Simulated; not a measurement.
SiGeS$_{3}$ (Amm2) at 2 levels of theory

One geometry, relaxed with PBE; plane waves with PAW potentials, scalar-relativistic. No spin polarisation. Gaps are the least over mesh and band path; pressure is positive in compression.

```xyz
5
Lattice="3.4057 0.0000 0.0000 0.0000 3.2577 6.4539 0.0000 -3.2577 6.4539" Properties=species:S:1:pos:R:3 pbc="T T T"
Si    0.0000    0.0000    0.7797
Ge    1.7029    0.0000    7.2726
S     1.7029    0.0000   12.3156
S     0.0000    1.5282    8.4809
S     0.0000   -1.5282    8.4809
```

```
level  cutoff (eV)  k mesh  gap (eV)  pressure (GPa)
  PBE          420   8×6×6      1.61             0.0
```

Task: What comes out on the same cell with r2SCAN?

Result:
| level | cutoff (eV) | k mesh | gap (eV) | pressure (GPa) |
| --- | --- | --- | --- | --- |
| r2SCAN | 500 | 8×6×6 | 1.90 | -1.3 |

The cell holds layers, chains or molecules and no dispersion correction was added, so their binding is poorly described.

The structure comes from a generated guess; another structure or a mixture of phases may lie lower.

Time and hardware: 3 of the runs behind this (inputs of 5 atoms) needed 4.3 to 7 min of wall time each, on one thread of Intel Xeon at 2.5 GHz (Skylake/Cascade Lake). The hosts were shared with other jobs. The program was a development build.
